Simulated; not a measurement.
# ZnAu: relaxing cell and atoms

Wanted: the geometry at rest of ZnAu (a known structure type filled with other elements, at an estimated volume), relaxing cell and atoms, and its electronic structure there.

Computed, not measured: unnamed code, DFT, r2SCAN, no spin polarisation, plane waves, PAW.

## Step 1: The cell

Symmetry: Pm-3m, No. 221, cubic system. The conventional cell has a = 3.256 Å, b = 3.256 Å, c = 3.256 Å, α = 90.00°, β = 90.00°, γ = 90.00°. Au (site symmetry m-3m) is surrounded by 8 Zn at 2.82 Å. Around Zn (site symmetry m-3m) lie 8 Au at 2.82 Å.

Symmetry-reduced, conventional setting; the input below types the cell that was run:

```cif
data_structure
_symmetry_space_group_name_H-M 'Pm-3m'
_symmetry_Int_Tables_number 221
_cell_length_a 3.2562
_cell_length_b 3.2562
_cell_length_c 3.2562
_cell_angle_alpha 90.000
_cell_angle_beta 90.000
_cell_angle_gamma 90.000
_cell_volume 34.52
loop_
_atom_site_label
_atom_site_type_symbol
_atom_site_symmetry_multiplicity
_atom_site_Wyckoff_symbol
_atom_site_fract_x
_atom_site_fract_y
_atom_site_fract_z
_atom_site_occupancy
Au1 Au 1 b 0.50000 0.50000 0.50000 1
Zn1 Zn 1 a 0.00000 0.00000 0.00000 1
```

The first density is read from a saved solution for the starting cell.

## Step 2: Relaxing

The input, input.yaml:

```yaml
crystal:
  lattice:
    - [3.256151, 0.0, 0.0]
    - [0.0, 3.256151, 0.0]
    - [0.0, 0.0, 3.256151]
  atoms:
    - { symbol: Au, position: [0.5, 0.5, 0.5] }
    - { symbol: Zn, position: [0.0, 0.0, 0.0] }
  symmetry: { tolerance: 0.0003 }
kpoints:
  mp_grid: { grid: [10, 10, 10], shift: [0, 0, 0] }
magnetization:
  spin_polarized: false
scf:
  occupations: { method: gaussian, width: 0.0316 }
  lower_state_search: "off"
hamiltonian:
  pseudopotentials: { kind: paw }
  xc: r2scan
basis:
  ecutwfc: 500
  fft_grid_basis: typed
relax:
  max_steps: 80
  cell: { p_target: 0.0 }
  f_tol: 0.03
output:
  forces: true
  stress: true
  eigenvalues: true
  bader: true
  populations: true
  elf: true
  write_potential: true
  volumetric_format: npy
  dos:
    e_range: [-12, 8]
    de: 0.05
    projected: { site_lists: { Au: [Au], Zn: [Zn] } }
checkpoint:
  read: saved_state
```

Started as:

```
$ dft run input.yaml --threads 2 --pin off --max-ram 2560MiB --backend cpu --events-out ev --progress --plain --runs-dir out
```

Output (excerpt; [...] marks lines left out):

```text
Warning: RAYON_NUM_THREADS=2 ignored (pool sized by the plan → 2); use --threads N
[...]
Pseudopotentials: kind: paw
Pseudopotential: Au, paw, valence charge 19, recommended cutoff 500 eV (meta_gga), Au.paw
Pseudopotential: Zn, paw, valence charge 12, recommended cutoff 500 eV (meta_gga), Zn.paw
Functional definition: r2SCAN
[...]
Crystal: 2 atoms, lattice volume = 34.523 Å³
Basis set: ecut = 500 eV, 895 PW (Γ), exchange–correlation on 96×96×96 points (64 copies of the dense FFT grid, shifted against one another)
Bands: 20, of which v1, the nominal top of the filled ones, is band 16 counted from 1 (15 counted from 0)
Symmetry: 48 space group operations
Space group: Pm-3m (ITA 221), of the structure as read, at distance tolerance 9.8e-4 Å
k-points: 56 of 1000
[...]
SCF iter   1: F=-16489.497534 eV  HF=-16489.494261 eV  |F-HF|=3.27e-3  |Δ(HF+E_count)|=         —  Δρ=1.95e-3  dr2=3.15e-4  dr2_τ=5.14e-4  ethr=9.84e-7  ⟨swp⟩=2.7  Hψ=7855  notcnv=0
[...]
relax step   1: F+E_penalty+E_count = -16489.49784937 eV  Δ(F+E_penalty+E_count) = +0.000e0 eV  max|allowed force component| = 3.560e-29 eV/Å  Δτ_max = 0.0000 Å  P = -10.521 GPa  Ω = 34.523 Å³  (6 SCF iters, dr2 threshold 1.00e-7 eV, accepted)
[...]
relax step   2: F+E_penalty+E_count = -16489.58914314 eV  Δ(F+E_penalty+E_count) = -9.129e-2 eV  max|allowed force component| = 1.265e-29 eV/Å  Δτ_max = 0.0000 Å  P = +7.575 GPa  Ω = 29.716 Å³  energy of the carried Pulay correction = +2.218e-3 eV  (8 SCF iters, dr2 threshold 2.00e-7 eV, accepted)
[...]
relax step   3: F+E_penalty+E_count = -16489.61968866 eV  Δ(F+E_penalty+E_count) = -3.055e-2 eV  max|allowed force component| = 8.710e-30 eV/Å  Δτ_max = 0.0000 Å  P = -1.530 GPa  Ω = 31.556 Å³  energy of the carried Pulay correction = +1.331e-3 eV  (8 SCF iters, dr2 threshold 2.00e-7 eV, accepted)
[...]
SCF iter   6: F=-16489.621601 eV  HF=-16489.621602 eV  |F-HF|=7.46e-7  |Δ(HF+E_count)|=   5.91e-7  Δρ=4.74e-5  dr2=8.89e-7  dr2_τ=6.17e-8  ethr=1.19e-8  ⟨swp⟩=2.0  Hψ=1924  notcnv=0
```

## Step 3: More of the same log

Output, continued (excerpt; [...] marks lines left out):

```text
SCF iter   7: F=-16489.621602 eV  HF=-16489.621602 eV  |F-HF|=1.25e-7  |Δ(HF+E_count)|=   2.04e-7  Δρ=1.98e-5  dr2=1.53e-7  dr2_τ=4.50e-9  ethr=6.45e-10  ⟨swp⟩=6.9  Hψ=7225  notcnv=0
[...]
relax step   4: F+E_penalty+E_count = -16489.62160190 eV  Δ(F+E_penalty+E_count) = -1.913e-3 eV  max|allowed force component| = 5.308e-30 eV/Å  Δτ_max = 0.0000 Å  P = -0.034 GPa  Ω = 31.202 Å³  energy of the carried Pulay correction = +1.498e-3 eV  (7 SCF iters, dr2 threshold 2.00e-7 eV, accepted)
[...]
relax step   6: F+E_penalty+E_count = -16489.62055245 eV  Δ(F+E_penalty+E_count) = -1.156e-5 eV  max|allowed force component| = 3.254e-30 eV/Å  Δτ_max = 0.0000 Å  P = -0.001 GPa  Ω = 31.185 Å³  energy of the carried Pulay correction = +7.676e-6 eV  (5 SCF iters, dr2 threshold 1.37e-8 eV, accepted)
[...]
--- Relaxed structure (5 steps of the walk, 5 accepted, 2 SCFs on fresh bases) ---
  F+E_penalty+E_count = -16489.62054162 eV   max|allowed force component| = 3.123e-30 eV/Å   (the final SCF, on the basis selected at the relaxed cell)
  cell:  # Å, volume = 31.1852 Å³
    - [3.1476245939455283, 8.425943506694157e-34, -6.11883992748028e-34]
    - [8.425943506694157e-34, 3.1476245939455283, 1.2839532962581572e-34]
    - [1.185650622013392e-33, 1.2839532962581572e-34, 3.1476245939455283]
  atoms:
    - { symbol: Au, position: [0.5, 0.5, 0.5] }
    - { symbol: Zn, position: [-6.654086949408402e-35, 4.928953295840724e-36, -4.928953295845206e-36] }
--- Löwdin populations: 2 sites ---
  site symbol       q [e]
     0     Au     19.1897
     1     Zn     11.1447
  spilling = 0.021471 (of n_electrons = 31.000000)
--- Bader charges: 2 sites ---
  site symbol  charge [e]  shift [e]
     0     Au     -0.6306     0.0040
     1     Zn      0.6306     0.0040
  estimated error of the sums over rays = 5.7e-4 e
```

Wall time 14 s (2 threads of an x86-64 CPU, shared host); peak memory 0.58 GiB.

The steps of the relaxation:

| step | energy from step 1 (eV/cell) | largest force component (eV/Å) | pressure (GPa) | volume (Å³) |
| --- | --- | --- | --- | --- |
| 1 | 0.0000 | 0.0000 | -10.52 | 34.52 |
| 2 | -0.0913 | 0.0000 | 7.57 | 29.72 |
| 3 | -0.1218 | 0.0000 | -1.53 | 31.56 |
| 4 | -0.1238 | 0.0000 | -0.03 | 31.20 |
| 5 | -0.1227 | 0.0000 | -0.07 | 31.20 |
| 6 | -0.1227 | 0.0000 | 0.00 | 31.19 |
| 7 | -0.1227 | 0.0000 | 0.00 | 31.19 |

Step 1 is the start. Steps 5, 7 repeat the geometry before on a plane-wave basis chosen anew for that cell, so the energy can jump there without any move; the table keeps such jumps.

| input's cell | before | after | change |
| --- | --- | --- | --- |
| a (Å) | 3.256 | 3.148 | -3.3 % |
| b (Å) | 3.256 | 3.148 | -3.3 % |
| c (Å) | 3.256 | 3.148 | -3.3 % |
| volume (Å³/atom) | 17.26 | 15.59 | -9.7 % |

## Step 4: Density of states

States per cell by energy window, from dos.tsv and pdos.tsv (tetrahedra; eV from the Fermi level):

| from | to | total | Au s | Au d | Zn s | Zn d |
| --- | --- | --- | --- | --- | --- | --- |
| -8.0 | -7.0 | 4.76 | 0.12 | 0.30 | 0.14 | 4.18 |
| -7.0 | -6.0 | 1.59 | 0.08 | 0.96 | 0.17 | 0.36 |
| -6.0 | -5.0 | 4.01 | 0.12 | 3.37 | 0.07 | 0.37 |
| -5.0 | -4.0 | 3.86 | 0.07 | 3.46 | 0.08 | 0.20 |
| -4.0 | -3.0 | 0.84 | 0.07 | 0.60 | 0.09 | 0.02 |
| -3.0 | -2.0 | 0.48 | 0.15 | 0.17 | 0.06 | 0.01 |
| -2.0 | -1.0 | 0.61 | 0.18 | 0.16 | 0.08 | 0.01 |
| -1.0 | 0.0 | 0.52 | 0.11 | 0.08 | 0.10 | 0.01 |
| 0.0 | 1.0 | 0.44 | 0.08 | 0.04 | 0.10 | 0.00 |
| 1.0 | 2.0 | 0.44 | 0.11 | 0.03 | 0.11 | 0.00 |
| 2.0 | 3.0 | 0.64 | 0.14 | 0.04 | 0.20 | 0.00 |
| 3.0 | 4.0 | 0.78 | 0.09 | 0.04 | 0.19 | 0.00 |
| 4.0 | 5.0 | 0.68 | 0.05 | 0.02 | 0.09 | 0.00 |

## Step 5: Charges

Gathered by element (positive charge: electrons given up): Löwdin charges also hold the electrons that the projection spills.

| element | atoms | Bader charge (e) | Bader volume (Å³) | Löwdin charge (e) |
| --- | --- | --- | --- | --- |
| Au | 1 | -0.63 | 19.9 | -0.19 |
| Zn | 1 | +0.63 | 11.3 | +0.86 |

Löwdin charges rest on a small set of atomic orbitals that misses 2.1 % of the electrons, so they need not add up to the cell's charge and can differ from Bader's even in sign.

## Step 6: Maps of the fields

Maps in the plane spanned by b and c at height 0.000 along a (axes of the input's cell), one cell: b runs left to right (10 points from zero), c bottom to top (10 points), 90° apart. Inside the augmentation spheres the fields are the smooth ones.

Valence density. Ten steps from '0' (0.14 e/Å³) to '9' (46.30 e/Å³), finer at the low end (step k begins (100^(k/10) - 1)/99 of the way up):
```
7520000025
3210000012
0000000000
0000000000
0000000000
0000000000
0000000000
3210000012
7520000025
9730000037
```

ELF. Values, 10 rows by 10 columns:
```
0.00 0.01 0.13 0.16 0.19 0.22 0.19 0.16 0.13 0.01
0.09 0.13 0.17 0.17 0.23 0.24 0.23 0.17 0.17 0.13
0.17 0.16 0.17 0.23 0.23 0.22 0.23 0.23 0.17 0.16
0.17 0.19 0.23 0.23 0.21 0.20 0.21 0.23 0.23 0.19
0.21 0.22 0.24 0.22 0.20 0.19 0.20 0.22 0.24 0.22
0.17 0.19 0.23 0.23 0.21 0.20 0.21 0.23 0.23 0.19
0.17 0.16 0.17 0.23 0.23 0.22 0.23 0.23 0.17 0.16
0.09 0.13 0.17 0.17 0.23 0.24 0.23 0.17 0.17 0.13
0.00 0.01 0.13 0.16 0.19 0.22 0.19 0.16 0.13 0.01
0.00 0.00 0.09 0.17 0.17 0.21 0.17 0.17 0.09 0.00
```

Atoms within 0.2 Å of the plane, in fractions of b and c: Zn at (0.00, 1.00).

Scans along the contacts give these minima of the density:

| contact | length (Å) | minimum at (fraction) | density (e/Å³) | ELF |
| --- | --- | --- | --- | --- |
| Au1–Zn2 | 2.726 | 0.55 | 0.264 | 0.23 |
| Au1–Au1 | 3.148 | 0.50 | 0.207 | 0.19 |
| Zn2–Zn2 | 3.148 | 0.50 | 0.135 | 0.21 |

## Step 7: Summary of results

```
                                                 quantity                                                                      value
                                                    moves                                                                          4
                                            energy gained                                                              61.9 meV/atom
                                             largest move                                                                     0.00 Å
                     space group (0.01 Å), before / after                                                              Pm-3m / Pm-3m
                                                     cell  a = 3.148 Å, b = 3.148 Å, c = 3.148 Å, α = 90.00°, β = 90.00°, γ = 90.00°
                                                   volume                                                     15.59 Å³/atom (-9.7 %)
                                      pressure at the end                                                                   0.00 GPa
           formation energy (elements from separate runs)                                                              -0.22 eV/atom
                                                character                                                                      metal
density of states, mean within 0.25 eV of the Fermi level                                                       0.46 per eV per cell
                                            Bader charges                                                       Au -0.63, Zn +0.63 e
```

**Reading.** The volume shrank by 9.7 %, and the atoms end where they began within the cell; the energy fell by 61.9 meV per atom. The run held to 48 symmetry operations, so a lower structure without them is not ruled out. The cell is metallic; within 0.25 eV of the Fermi level the density of states averages 0.46 per eV per cell. By Bader's partition Zn gives up most (+0.63 e) and Au takes most (-0.63 e). Against the elements' reference phases (Au fcc, Zn hcp; separate runs with the same functional) the formation energy is -0.22 eV per atom, so it is bound against them, though other compounds may compete.
